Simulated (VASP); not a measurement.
# V (Fd-3m) in VASP: further runs, part 2 of 2

VASP 6.6.1. Earlier steps stand in the parts before.

### Step 3. Electric field gradients, PBE, collinear spin, typed start (volume scaled by 0.95, PAW files)

INCAR

```
ALGO = Normal ; EDIFF = 1E-8
ENCUT = 520 ; GGA = PE
ISIF = 2 ; ISMEAR = -1
ISPIN = 2 ; LASPH = T
LCHARG = F ; LEFG = T
LMAXMIX = 4 ; LORBIT = 11
LREAL = F ; LWAVE = F
MAGMOM = 1.5 1.5 ; NBANDS = 24
NELM = 150 ; PREC = Accurate
SIGMA = 0.08
```

KPOINTS

```
k-points
0
Gamma
  10 10 10
```

POSCAR

```
V
1.0
    0.0000000000      2.6871381687      2.6871381687
    2.6871381687      0.0000000000      2.6871381687
    2.6871381687      2.6871381687      0.0000000000
V
2
Direct
    0.0000000000      0.0000000000      0.0000000000
    0.2500000000      0.2500000000      0.2500000000
```

Potentials or basis: VASP PAW PBE potentials, release 64 (V_sv).

Run with:

```
$ cat potpaw_PBE.64/V_sv/POTCAR > POTCAR
$ mpirun -np 1 vasp_std > vasp.out
```

OUTCAR:

```text
EDIFF = 1E-8
   ENCUT = 520
   GGA = PE
   ISIF = 2
   ISMEAR = -1
   ISPIN = 2
   LASPH = T
   LORBIT = 11
   LREAL = F
   NELM = 150
   PREC = Accurate

 ion  position               nearest neighbor table
   1  0.000  0.000  0.000-   2 2.33   2 2.33   2 2.33   2 2.33
   2  0.250  0.250  0.250-   1 2.33   1 2.33   1 2.33   1 2.33

  LATTYP: Found a face centered cubic cell.
 ALAT       =     5.3742763374

  Lattice vectors:

 A1 = (   0.0000000000,   2.6871381687,   2.6871381687)
 A2 = (   2.6871381687,   0.0000000000,   2.6871381687)
 A3 = (   2.6871381687,   2.6871381687,   0.0000000000)

Analysis of symmetry for initial positions (statically):
=====================================================================
 Subroutine PRICEL returns:
 Original cell was already a primitive cell.

 Routine SETGRP: Setting up the symmetry group for a
 face centered cubic supercell.

 Subroutine GETGRP returns: Found 48 space group operations
[... 1517 lines left out ...]
    total drift:                                0.000000      0.000000      0.000000

  FREE ENERGIE OF THE ION-ELECTRON SYSTEM (eV)
  ---------------------------------------------------
  free  energy   TOTEN  =       -13.4014690381 eV

  energy  without entropy=      -13.3347611365  energy(sigma->0) =      -13.36811509

 Electric field gradients (V/A^2)
---------------------------------------------------------------------
 ion       V_xx      V_yy      V_zz      V_xy      V_xz      V_yz
---------------------------------------------------------------------
   1       0.000    -0.000    -0.000     0.002     0.002     0.002
   2       0.000    -0.000    -0.000     0.002     0.002     0.002
---------------------------------------------------------------------

 Electric field gradients after diagonalization (V/A^2)
 (convention: |V_zz| > |V_xx| > |V_yy|)
----------------------------------------------------------------------
 ion       V_xx      V_yy      V_zz     asymmetry (V_yy - V_xx)/ V_zz
----------------------------------------------------------------------
   1      -0.002    -0.002     0.005       0.000
   2      -0.002    -0.002     0.005       0.000
----------------------------------------------------------------------

           NMR quadrupolar parameters

 Cq : quadrupolar parameter    Cq=e*Q*V_zz/h
 eta: asymmetry parameters     (V_yy - V_xx)/ V_zz
 Q  : nuclear electric quadrupole moment in mb (millibarn)
----------------------------------------------------------------------
 ion       Cq(MHz)       eta       Q (mb)
----------------------------------------------------------------------
   1       0.000       0.000       1.000
   2       0.000       0.000       1.000
----------------------------------------------------------------------

 total charge

# of ion       s       p       d       tot
------------------------------------------
    1        2.352   6.107   3.265  11.724
    2        2.352   6.107   3.265  11.724
--------------------------------------------------
tot          4.704  12.214   6.530  23.448

 magnetization (x)

# of ion       s       p       d       tot
------------------------------------------
    1        0.096   0.084   1.488   1.668
    2        0.096   0.084   1.488   1.668
--------------------------------------------------
tot          0.192   0.168   2.977   3.336
```

OSZICAR:

```text
N       E                     dE             d eps       ncg     rms          rms(c)
DAV:   1     0.301638664007E+03    0.30164E+03   -0.14328E+04  4528   0.116E+03
DAV:   2    -0.645013288246E+01   -0.30809E+03   -0.29938E+03  4640   0.397E+02
DAV:   3    -0.139807568541E+02   -0.75306E+01   -0.74975E+01  5112   0.749E+01
DAV:   4    -0.140312498518E+02   -0.50493E-01   -0.50491E-01  4848   0.650E+00
DAV:   5    -0.140320178460E+02   -0.76799E-03   -0.76799E-03  5280   0.754E-01    0.163E+01
DAV:   6    -0.133303691433E+02    0.70165E+00   -0.48513E+00  4888   0.184E+01    0.378E+00
DAV:   7    -0.133908618490E+02   -0.60493E-01   -0.16948E-01  4656   0.363E+00    0.231E+00
DAV:   8    -0.133972830757E+02   -0.64212E-02   -0.18016E-02  4952   0.118E+00    0.139E+00
DAV:   9    -0.134005820521E+02   -0.32990E-02   -0.17873E-03  4792   0.382E-01    0.309E-01
DAV:  10    -0.134012281976E+02   -0.64615E-03   -0.70083E-04  4776   0.178E-01    0.104E-01
DAV:  11    -0.134014704074E+02   -0.24221E-03   -0.28657E-04  4720   0.861E-02    0.218E-02
DAV:  12    -0.134014714792E+02   -0.10718E-05   -0.14204E-05  4760   0.287E-02    0.746E-03
DAV:  13    -0.134014691874E+02    0.22918E-05   -0.26264E-06  4992   0.143E-02    0.540E-03
DAV:  14    -0.134014689469E+02    0.24053E-06   -0.30969E-07  4808   0.583E-03    0.134E-03
DAV:  15    -0.134014689052E+02    0.41727E-07   -0.20252E-08  4256   0.105E-03    0.596E-04
DAV:  16    -0.134014689951E+02   -0.89903E-07   -0.55195E-09  3504   0.598E-04    0.267E-04
DAV:  17    -0.134014690386E+02   -0.43552E-07   -0.17595E-09  2472   0.365E-04    0.511E-05
DAV:  18    -0.134014690381E+02    0.48703E-09   -0.10816E-10  2408   0.109E-04
   1 F= -.13401469E+02 E0= -.13368115E+02  d E =-.667079E-01  mag=     3.6229
```

Wall time 65 s (1 thread of Intel Xeon Platinum 8488C (Sapphire Rapids), shared host); peak memory 0.2 GiB.

Results:

| Quantity | Value |
| --- | --- |
| Free energy | -13.4015 eV |
| Pressure | 3.7 GPa |
| Band gap on the k mesh | none (metal or under the smearing width) |
| Net moment | 3.62 μB per cell |
| Site moments | V +1.67 μB |
| Valence electrons inside the program's atomic spheres | V 11.72 |

Levels at points of the mesh, in eV from the Fermi level:
Spin up:
| k point | band 11 | band 12 | band 13 | band 14 | band 15 | band 16 | band 17 | band 18 | band 19 | band 20 |
| --- | --- | --- | --- | --- | --- | --- | --- | --- | --- | --- |
| (0.00, 0.00, 0.00) | -1.67 | -1.53 | -1.53 | -1.53 | 0.62 | 0.62 | 0.62 | 2.85 | 2.85 | 12.37 |
| (0.50, 0.00, 0.00) | -1.60 | -1.60 | -1.53 | -1.53 | -0.59 | 1.50 | 1.50 | 2.27 | 2.27 | 3.35 |
| (0.50, 0.50, 0.00) | -1.46 | -1.46 | -0.72 | -0.72 | 0.52 | 0.52 | 2.45 | 2.45 | 3.60 | 3.60 |
Spin down:
```tsv
k point	band 9	band 10	band 11	band 12	band 13	band 14
(0.00, 0.00, 0.00)	-4.86	-0.62	-0.62	0.24	0.24	0.24
(0.50, 0.00, 0.00)	-1.45	-1.32	-0.57	-0.57	0.23	0.23
(0.50, 0.50, 0.00)	-1.79	-1.79	0.36	0.36	0.78	0.78
```

Electric field gradients, principal values (V/Å²):
```
atom     Vxx     Vyy    Vzz
 1 V  -0.002  -0.002  0.005
 2 V  -0.002  -0.002  0.005
```
